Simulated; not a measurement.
**Equation of state of gallium, bcc**

Level of theory: DFT, RPBE, plane waves (420 eV) with PAW, scalar-relativistic. The PAW files were generated under PBE, with cores re-solved for the functional.

The cell is scaled uniformly from the relaxed one, with fractional coordinates and shape fixed. Energies are extrapolated to zero smearing, pressures are those at the given smearing. Magnetic state: spin not included.

```
V (Å³/atom)  E − E₀ (meV/atom)  P (GPa)
     17.526               47.8     7.43
     18.323               19.2     4.32
     19.120                4.3     1.90
     19.916                0.0     0.01
     20.713                4.0    -1.47
     21.510               14.5    -2.62
     22.306               30.0    -3.52
```

Question: Fit a third-order Birch-Murnaghan equation.

Answer: V₀ = 19.90 Å³/atom, B₀ = 42 GPa, B₀′ = 5.2.

Run times: 7 timed runs behind this (RPBE equation of state) took 0.62 to 1.5 s of wall time each (median 0.8 s), on 2 threads of Arm Neoverse V2. The hosts were shared, so the times are rough. The program was a development build.
